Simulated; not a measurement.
An input (plane waves, PAW) for YSi (CrB-type structure) that has something wrong with it:

```yaml
crystal:
  lattice:
    - [2.1167717456, -5.2343844046, 0.0]
    - [2.1167717456, 5.2343844046, 0.0]
    - [0.0, 0.0, 3.8000523625]
  atoms:
    - { symbol: "Y", position: [0.8592574897, 0.1407425103, 0.25] }
    - { symbol: "Y", position: [0.1407425103, 0.8592574897, 0.75] }
    - { symbol: Si, position: [0.5759909626, 0.4240090374, 0.25] }
    - { symbol: Si, position: [0.4240090374, 0.5759909626, 0.75] }
basis:
  ecutwfc: 420
  ecutrho_ratio: 4
kpoints:
  mp_grid: { grid: [0, 8, 8] }
hamiltonian:
  xc: pbesol
scf:
  occupations: { method: gaussian, width: 0.05 }
  max_iter: 50
output:
  forces: true
  stress: true
```

Launched as:
```sh
dft run input.yaml --threads 4 --pin off --max-ram 4096MiB --backend cpu --events-out ev --progress --plain --runs-dir out
```

Q: What is wrong with it?

A: A k-mesh with a zero. Against the sound input: kpoints.mp_grid.grid: [8, 8, 8] → [0, 8, 8] (the cap on iterations is only a precaution).

What the program printed:

```
Error: invalid value for `kpoints.mp_grid.grid`: each dimension must be in 1..=255
```

The input was refused before any iteration.  The run before the change (PBEsol, 420 eV, 8×8×8 mesh) gave:

```tsv
run	P (GPa)	gap on the mesh (eV)	cell moment (μB)	largest force component (eV/Å)
sound	0.0	metal	–	0.008
```

The structure was built from a prototype; whether the compound forms in it isn't claimed.
